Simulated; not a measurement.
Reaction (ligand exchange at a Zn–O bond): `CC(C)(C)[O][Zn][F]` + CH₃OH → `C[O][Zn][F]` + `CC(C)(C)O`

Gas-phase electronic energies from the program, PBE0-D4/def2-TZVP geometries. CCSD(T)/CBS adds triple-zeta CCSD(T) − MP2 to the extrapolated MP2 energy (def2 sets, frozen cores). This one scheme is used for every species. Functionals use def2-TZVPP. HSE06 is defined as in plane-wave codes. Scalar relativity is left out up to krypton. Each species was taken in one conformer, which may not be the lowest.

`CC(C)(C)[O][Zn][F]`:

```xyz
16

C    -0.170    0.923   -1.506
C    -0.066    0.148   -0.199
C     1.171    0.585    0.575
C    -0.014   -1.349   -0.476
O    -1.235    0.465    0.536
Zn   -1.549   -0.210    2.134
F    -1.975   -0.806    3.714
H    -1.071    0.625   -2.046
H     0.697    0.739   -2.145
H    -0.233    1.994   -1.302
H     2.088    0.407    0.009
H     1.253    0.025    1.516
H     1.110    1.649    0.813
H    -0.922   -1.668   -0.991
H     0.067   -1.911    0.462
H     0.848   -1.617   -1.092
```

CH₃OH:

Cartesian coordinates in Å:
```
C 0.319 0.060 0.146
O -0.772 0.273 -0.720
H 1.057 0.832 -0.074
H 0.792 -0.917 -0.010
H 0.038 0.149 1.203
H -1.435 -0.397 -0.545
```

`C[O][Zn][F]`:

Cartesian coordinates in Å:
```
C -0.281 -0.156 -1.012
O -0.405 0.661 0.122
Zn 0.376 0.386 1.672
F 1.089 0.227 3.250
H 0.752 -0.223 -1.377
H -0.647 -1.177 -0.842
H -0.885 0.281 -1.814
```

`CC(C)(C)O`:

Cartesian coordinates in Å:
```
C 0.707 0.524 -1.140
C -0.097 -0.209 -0.075
C 0.823 -0.837 0.955
C -1.091 0.732 0.591
O -0.794 -1.303 -0.668
H 1.394 -0.165 -1.635
H 0.044 0.953 -1.899
H 1.287 1.342 -0.706
H 1.510 -1.534 0.472
H 0.240 -1.389 1.695
H 1.407 -0.072 1.471
H -0.581 1.558 1.092
H -1.685 0.190 1.330
H -1.773 1.162 -0.149
H -1.392 -0.950 -1.334
```

```csv
level,ΔE (kcal/mol)
HSE06-D4,2.0
PBE-QIDH,1.8
BLYP,0.6
CAM-B3LYP,0.8
```

Question: What does CCSD(T)/CBS give? (Estimate.)

Answer: the program gave: +2.2 kcal/mol. The listed levels differ from it by -0.2, -0.4, -1.6, -1.4 kcal/mol.

Largest T1 diagnostic among the species: 0.017.

At CCSD(T), def2-SVP lies +0.8 kcal/mol from the extrapolated value and def2-TZVPP +0.1 kcal/mol. The D4 term adds +1.4 kcal/mol with B3LYP and +0.8 kcal/mol with PBE0; it sums over pairs of atoms, weighted by their polarisabilities, and B3LYP, whose exchange is more repulsive, gets the larger term. In def2-TZVPP, CCSD(T) changes the Hartree–Fock value by +2.2 kcal/mol (the triples alone add +0.5 kcal/mol) and MP2 by +2.2 kcal/mol.

B3LYP here is the variant with VWN-RPA as its local correlation; programs differ in this.

CCSD(T)/CBS has its own doubt, a few kJ/mol, so smaller differences from it don't rank the levels.

Wall-clock times of runs on species here (6 to 16 atoms): PBE0-D4/def2-TZVPP single point (4 runs), 1.2 to 9.6 s each on 2 to 4 threads, plus one NVIDIA H100 GPU for one of the runs; CCSD(T)/def2-SVP single point (2 runs), 0.55 to 12 s each on 2 to 4 threads; PBE0-D4/def2-TZVP relaxation (4 runs), 6 s to 6.3 min each on 2 to 4 threads, plus one NVIDIA H100 GPU for one of the runs; PBE0-D4/def2-TZVP vibrational analysis (2 runs), 29 s to 4.9 min each on 2 threads, plus one NVIDIA H100 GPU for one of the runs; CCSD(T)/def2-TZVPP single point (2 runs), 6.5 s to 17 min each on 2 to 4 threads. The processor was Arm Neoverse V1 (where recorded). Some hosts and some GPUs were shared, so the times are rough. The program was a development build.
